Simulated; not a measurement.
Structure search for ScAlN2

Level of theory: DFT PBE, scalar-relativistic, plane waves, PAW. All cells share a 420 eV cutoff and Γ-centred k meshes spaced at most about 0.3 Å⁻¹ (2π included). No spin polarisation.

Energies over the elements count from the elements' standard structures at the same level (N₂ as a molecule), with no fitted energy shifts.

These are static total energies at zero pressure. The comparison covers the computed candidates alone. Kohn–Sham gaps at this level usually fall short of measured ones.

Invented guesses were relaxed alike, and ends that match in structure were merged. ΔE counts from the first row. Coordination counts N atoms around Al and Sc (those within 1.25 times the shortest such distance or 1.15 times the sum of covalent radii). The ends were matched against large subsets of the Crystallography Open Database and the Materials Project, so a missing match doesn't prove that a structure is unreported.

```csv
#,reached from,type and space group,atoms,Å³/atom,coordination,ΔE (meV/atom),gap on mesh (eV),in databases
1,Sc and Al ordered on rock salt sites,R-3m (No. 166),4,10.0,"Sc 6, Al 6",0,0.80,no match
2,Sc and Al ordered on wurtzite sites,P3m1 (No. 156),4,12.5,"Sc 4, Al 4",51,3.16,no match
3,Sc and Al ordered on zinc blende sites,P-4m2 (No. 115),4,12.6,"Sc 4, Al 4",94,2.18,no match
4,Sc and Al ordered on rock salt sites,P4/mmm (No. 123),4,10.2,"Sc 6, Al 6",99,0.75,no match
```

The lowest: Space group R-3m (No. 166), trigonal, a = 3.055 Å, c = 14.808 Å. Sc has 6 N at 2.21 Å, 6 Al at 3.03 Å and 6 Sc at 3.06 Å; around Al lie 6 N at 2.10 Å and 6 Sc at 3.03 Å; around N lie 3 Al at 2.10 Å and 3 Sc at 2.21 Å. Its energy over the elements is −1.463 eV/atom. Whether it is stable depends on the other phases of the system, which aren't compared here. An observed structure of this formula, if there is one, may be missing.

```
Sc Al N
1.0
     1.52766    0.88199    4.93611
    -1.52766    0.88199    4.93611
     0.00000   -1.76399    4.93611
Sc Al N
1 1 2
Direct
  0.00000 0.00000 0.00000
  0.50000 0.50000 0.50000
  0.24356 0.24356 0.24356
  0.75644 0.75644 0.75644
```

The second: Space group P3m1 (No. 156), trigonal, a = 3.340 Å, c = 5.197 Å. Sc is surrounded by 3 N at 2.03 Å, 1 N at 2.16 Å, 1 N at 3.03 Å and 6 Al at 3.18–3.29 Å; Al has 4 N at 1.89–1.99 Å, 6 Sc at 3.18–3.29 Å and 1 N at 3.30 Å; N on its first site is surrounded by 1 Al at 1.89 Å and 3 Sc at 2.03 Å; N on its second site has 3 Al at 1.99 Å and 1 Sc at 2.16 Å. Counting N atoms around Al and Sc, the first has Sc 6, Al 6 and the second has Sc 4, Al 4. Cells relaxed within their symmetry can be saddle points. Some types were kept out of the candidates beforehand, so the set may lack a known form.
